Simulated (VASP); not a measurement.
Input of a VASP 6.6.1 run:

INCAR

```
SYSTEM = MnS
ALGO = Fast ; EDIFF = 1E-7
ENCUT = 520 ; GGA = PS
ISIF = 2 ; ISMEAR = 0
LASPH = .TRUE. ; LCHARG = .TRUE.
LDAU = .TRUE. ; LDAUJ = 0 0
LDAUL = 2 -1 ; LDAUPRINT = 1
LDAUTYPE = 2 ; LDAUU = 3 0
LELF = .TRUE. ; LMAXMIX = 4
LREAL = .FALSE. ; LVHAR = .TRUE.
LWAVE = .FALSE. ; NELM = 150
PREC = Accurate ; SIGMA = 0.05
```

KPOINTS

```
k-points
0
G
  5 5 4
  0 0 0
```

POSCAR

```
MnS
1.0
    4.3056791600      0.0000000000      0.0000000000
    0.0000000000      4.3056791600      0.0000000000
    0.0000000000      0.0000000000      5.3605806400
Mn S
2 2
Direct
    0.0000000000      0.5000000000      0.0000000000
    0.5000000000      0.0000000000      0.5000000000
    0.0000000000      0.0000000000      0.2500000000
    0.0000000000      0.0000000000      0.7500000000
```

Potentials or basis: VASP PAW PBE potentials, release 64 (Mn_pv, S).

Run with:

```bash
$ cat potpaw_PBE.64/Mn_pv/POTCAR potpaw_PBE.64/S/POTCAR > POTCAR
$ mpirun -np 1 vasp_std > vasp.out
```

(1) Predict the band gap on the k mesh.

(2) Estimate the pressure.

## Answers

(1) none (metal or under the smearing width).

(2) -16.7 GPa.

Caveat: the PAW data sets were made with another functional, which shifts forces and pressure a little; the run has no spin polarisation; U without spin polarisation on a metal has little footing.

Time and hardware: the PBEsol+U single point behind this (4 atoms in its input) took 41 s on one MPI rank of AMD EPYC 9R45 (Zen 5). The host was shared, so the time is rough.
